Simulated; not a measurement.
**A plane-wave run on Ca$_{3}$Ge$_{4}$**

input.yaml

```yaml
crystal:
  lattice:
    - [6.766772, 0.001117, -0.122126]
    - [0.001052, 6.480059, -0.031807]
    - [-0.074243, -0.020537, 4.161251]
  atoms:
    - { symbol: Ca, position: [0.202381, 0.009818, 0.251896] }
    - { symbol: Ca, position: [0.70645, 0.478984, 0.752803] }
    - { symbol: Ca, position: [0.302211, 0.510324, 0.247149] }
    - { symbol: Ge, position: [0.595579, 0.196433, 0.255501] }
    - { symbol: Ge, position: [0.408757, 0.807793, 0.747074] }
    - { symbol: Ge, position: [0.079635, 0.301738, 0.727747] }
    - { symbol: Ge, position: [0.913198, 0.701852, 0.244688] }
kpoints:
  mp_grid: { grid: [3, 3, 4], shift: [0.5, 0.5, 0.5] }
magnetization:
  spin_polarized: false
scf:
  occupations: { method: methfessel_paxton, width: 0.0257 }
  lower_state_search: "off"
  max_iter: 200
hamiltonian:
  pseudopotentials: { kind: paw }
  xc: pbe
basis:
  ecutwfc: 420
  fft_grid_basis: typed
output:
  forces: true
  stress: true
  eigenvalues: true
  populations: true
  elf: true
  write_potential: true
  volumetric_format: npy
  dos:
    e_range: [-12, 8]
    de: 0.05
    projected: { site_lists: { Ca: [Ca], Ge: [Ge] } }
checkpoint:
  read: saved_state
```

The run starts from an earlier solution of this cell. 

Excerpt of what it printed:

```
SCF iter   1: F=—  Δρ=4.59e-4  dr2=4.17e-4
SCF iter   2: F=—  S|Δr|=    0.00e0  Δρ=1.93e-4  dr2=1.37e-4
SCF iter   3: F=—  S|Δr|=    0.00e0  Δρ=8.06e-5  dr2=3.24e-5
SCF iter   4: F=—  S|Δr|=    0.00e0  Δρ=4.08e-5  dr2=5.93e-6
SCF iter   5: F=—  S|Δr|=    0.00e0  Δρ=1.99e-5  dr2=1.94e-6
SCF iter   6: F=—  S|Δr|=    0.00e0  Δρ=7.30e-6  dr2=1.26e-7
SCF iter   7: F=-22628.0194 eV  S|Δr|=    0.00e0  Δρ=2.98e-6  dr2=3.08e-8
Free energy (F): -22628.0194 eV
Harris-Foulkes:  -22628.0194 eV  (|F-HF|=1.47e-8)
Internal energy: -22628.0195 eV  (E = F + TS)
E sigma→0 (E₀):  -22628.0195 eV
Entropy (-TS):   0.0000 eV (0.013 meV/atom)
Fermi energy:    7.2717 eV
Step filling:    the computed levels leave a gap of 0.0099 eV = 0.4 smearing widths at the electron count; against every level under it full and every level over it empty, smearing changes F+E_penalty+E_count by -0.134 meV and its σ→0 estimate by -0.156 meV
--- Per-component energies (eV) ---
  E_band       = -1053.8660
  E_kinetic    = 1284.9162
  E_local      = -12327.9046  (includes V_loc(G=0)·N_el)
  E_nonlocal   = 1854.5189
  E_hartree    = 5165.0357
  E_xc         = -714.5964
  E_vxc        = -772.2938  (∫ρ·V_xc dr)
  E_paw        = -10642.3837  (= ΣΔE_a)
  E_vpaw       = -1423.1739  (= ΣTr[D̂ρ^β])
  E_aug_tail   = 0.0012  (compensation charges beyond the density's cutoff)
  E_ewald      = -7247.6068
  E_smearing   = 0.0000  (= −TS)
--- Forces (eV/Å), atoms counted from 1 ---
  atom   1  Ca    -0.7215     0.8930    -0.3932
  atom   2  Ca    -0.2061    -0.0380     0.0012
  atom   3  Ca     0.1251     0.6826    -0.2110
  atom   4  Ge     0.6930    -2.1143    -0.1405
  atom   5  Ge     0.7064     0.8432     0.3818
  atom   6  Ge    -0.1107     0.5379     0.0074
  atom   7  Ge    -0.4862    -0.8045     0.3543
--- Stress (GPa, compression-positive) ---
        5.0383      -0.4317      -0.7034
       -0.4317       5.4182       0.5197
       -0.7034       0.5197       7.2037
  P = ⅓ Tr σ = 5.8867 GPa (58.867 kbar)
--- Löwdin populations: 7 sites ---
  site symbol       q [e]
     0     Ca      8.4037
     1     Ca      8.4301
     2     Ca      8.4410
     3     Ge     14.7755
     4     Ge     15.0425
     5     Ge     15.0550
     6     Ge     14.7911
  spilling = 0.0123 (of n_electrons = 86.0000)
```

Origin: a cell with a point defect, so it need not be a known compound. Caveats: many states at the Fermi level without spin polarisation, so a magnetic state may lie lower; the k mesh is coarse if the cell is a metal; atoms or cell far from equilibrium.

Time and hardware: the run behind this (7 atoms in its input) needed 10 s of wall time on 2 threads (processor not recorded). The program was a development build.
